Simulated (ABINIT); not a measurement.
## NbW in ABINIT: convergence with cutoff

Input of the first run (cutoff 6.5 Ha); the others differ in this setting and in those tied to it:

run.abi

```
# Pseudopotentials
pp_dirpath "./"
pseudos "Nb.GGA_PBE-JTH.xml, W.GGA_PBE-JTH.xml"

# Structure
acell 3.7891589662 3.7891589662 3.7891589662 Angstrom
rprim
     0.0000000000     0.7071067812     0.7071067812
     0.7071067812     0.0000000000     0.7071067812
     0.7071067812     0.7071067812     0.0000000000
ntypat 2
znucl 41 74
natom 2
typat 1 2
xred
    -0.0053470000    -0.0054570000     0.0010800000
     0.5007540000     0.5014310000     0.4983810000
chkprim 0
chksymtnons 0
tolsym 1.0e-6

# Plane-wave basis
ecut 6.5
pawecutdg 47.6
pawxcdev 0

# k points
kptopt 1
ngkpt 6 6 6
nshiftk 1
shiftk 0.0 0.0 0.0

# Exchange and correlation
ixc -116133

# Bands and occupations
nband 18
occopt 6
tsmear 0.1 eV

# SCF cycle
nstep 100
tolvrs 1.0e-9

# Output
iomode 3
prtwf 0
prtden 0
prteig 0
prtebands 0
```

Potentials or basis: JTH PAW PBE v2.0.

Launch:

```sh
$ abinit run.abi > log 2>&1
```

The cell isn't the ideal one: atoms moved at random, drawn with an rms of 0.05 Å.

The cell was built by a generator and needn't be a form met in nature.

Hardware: 1 thread of Arm Neoverse V1, with other jobs on the host.

```tsv
cutoff	energy less the tightest run (meV/atom)	largest force (eV/Å)	SCF cycles	CPU time (s)	peak memory (GiB)
6.5 Ha	1354.73	0.554	11	22	0.12
8 Ha	473.24	0.562	11	26	0.13
9.5 Ha	320.38	0.555	11	28	0.13
11 Ha	226.74	0.537	11	40	0.14
13.5 Ha	84.33	0.542	12	48	0.15
16 Ha	29.47	0.542	12	63	0.16
18.5 Ha	22.43	0.542	12	81	0.17
21.5 Ha	10.92	0.544	13	95	0.19
25.5 Ha	0.00	0.543	13	140	0.21
```

Against the tightest run, the largest force stays within 0.005 eV/Å from 13.5 Ha on. Not settled before the last step: the energy (to 1 meV/atom). The tightest run that finished is the yardstick and may itself not be fully converged.

Caveat, for the tightest run too: the PAW data sets were made with another functional, which shifts forces and pressure a little. Spin-orbit coupling is left out, which matters for the levels of W.
